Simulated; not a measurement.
B₂SbAs as one 8-atom ordering (R3m) on the zincblende lattice, relaxed with r2SCAN. Space group R3m (No. 160), trigonal; a = 3.556 Å, c = 34.835 Å in the conventional setting, 15.90 Å³ an atom. Around As lie 4 B at 2.06–2.16 Å; around As lie 4 B at 2.07–2.16 Å; around Sb lie 4 B at 2.21–2.28 Å; around Sb lie 4 B at 2.21–2.26 Å; around B lie 4 As at 2.07–2.16 Å; around B lie 3 As at 2.16 Å and 1 Sb at 2.28 Å; around B lie 4 Sb at 2.21–2.26 Å; around B lie 1 As at 2.06 Å and 3 Sb at 2.21 Å.

```
CELL_PARAMETERS angstrom
1.77817 1.02663 11.61176
-1.77817 1.02663 11.61176
0.00000 -2.05325 11.61176
ATOMIC_POSITIONS crystal
As 0.00170 0.00170 0.00170
As 0.74697 0.74697 0.74697
Sb 0.49809 0.49809 0.49809
Sb 0.25270 0.25270 0.25270
B 0.68745 0.68745 0.68745
B 0.43258 0.43258 0.43258
B 0.18789 0.18789 0.18789
B 0.94261 0.94261 0.94261
```

3 runs of a PAW code on this cell differ in the functional (and in the settings that go with it). Levels are in eV from each run's valence top; v1 is the last filled band, c1 the first empty one.

Run A, mean stress 0.0 GPa (compression positive):
```tsv
point	v2	v1	c1	c2
Γ	0.00	0.00	1.30	1.89
T	-0.22	-0.22	1.30	1.91
H₂	-3.54	-3.26	2.19	2.36
L	-2.68	-2.21	1.01	1.49
```

Run B, mean stress -1.3 GPa (compression positive):
```tsv
point	v2	v1	c1	c2
Γ	0.00	0.00	1.85	2.47
T	-0.21	-0.21	1.85	2.49
H₂	-3.65	-3.36	2.63	2.83
L	-2.76	-2.28	1.46	1.91
```

Run C, mean stress -1.5 GPa (compression positive):
```tsv
point	v2	v1	c1	c2
Γ	0.00	0.00	2.51	3.13
T	-0.22	-0.22	2.51	3.15
H₂	-3.71	-3.41	3.29	3.50
L	-2.80	-2.32	2.12	2.57
```

**Question.** Match the runs to r2SCAN, HSE06, PBE0.

**Answer.** A is r2SCAN, B is HSE06, C is PBE0. In order of the gap: r2SCAN 0.81, HSE06 1.23, PBE0 1.89 eV. The stress vanishes for r2SCAN, which relaxed the cell.

No spin polarisation and no zero-point or thermal motion; the cell was built from a prototype and may be hypothetical.

No spin-orbit coupling is included; it can move band edges with weight on the heavy atoms by tenths of an eV.

The stress of a hybrid is loosely converged in these runs.

Wall time of the runs with 8 atoms in the input: PBE band structure, 13 s; r2SCAN single point, 24 s; PBE relaxation, 53 s; r2SCAN relaxation, 64 s; HSE06 single point, 7.8 min; PBE0 single point, 8.7 min. They ran on 4 threads of Arm Neoverse V2. Launch command: `dft run input.yaml --threads 4 --pin off --max-ram 6451MiB --backend cpu --events-out ev --progress --plain --runs-dir out`. This isn't a like-for-like benchmark. The hosts were shared with other jobs. The program was a development build.
